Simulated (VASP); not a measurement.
# TlH: single point with LDA

TlH:

```
Tl H
1.0
     3.18111    0.00000    0.00000
     0.00000    3.18111    0.00000
     0.00000    0.00000    3.18111
Tl H
1 1
Direct
  0.00000 0.00000 0.00000
  0.50000 0.50000 0.50000
```

The cell comes from a database or a generator and needn't be the stable form of this composition.

* Program: VASP 6.6.1
* Task: single point
* Functional: LDA
* Potentials or basis: VASP PAW LDA potentials, release 64 (Tl_d, H)
* Cutoff: 520 eV
* k mesh: 6 × 6 × 6
* Occupations: gaussian, width 0.05 eV
* Spin: no spin polarisation
* Dipole correction: no
* Further INCAR settings: ALGO = Fast; EDIFF = 1e-06; NBANDS = 14

```
Pressure               : -0.4 GPa
Band gap on the k mesh : none (metal or under the smearing width)
```

Levels at points of the mesh, in eV from the Fermi level:
```csv
k point,band 4,band 5,band 6,band 7,band 8,band 9,band 10,band 11
"(0.00, 0.00, 0.00)",-11.02,-11.02,-10.38,1.87,6.21,6.21,6.21,11.08
"(0.50, 0.00, 0.00)",-11.33,-10.99,-6.50,-5.32,5.23,9.38,9.38,11.46
"(0.50, 0.50, 0.00)",-11.28,-10.73,-3.58,-1.45,-0.83,-0.83,12.80,13.15
"(0.50, 0.50, 0.50)",-10.71,-10.71,-1.05,-0.61,1.87,1.87,1.87,6.98
```

Wall time 2.5 s on 1 thread of Intel(R) Xeon(R) 6975P-C (Granite Rapids), on a shared host, peak memory 0.13 GiB.

Spin-orbit coupling is left out, which matters for the levels of Tl.
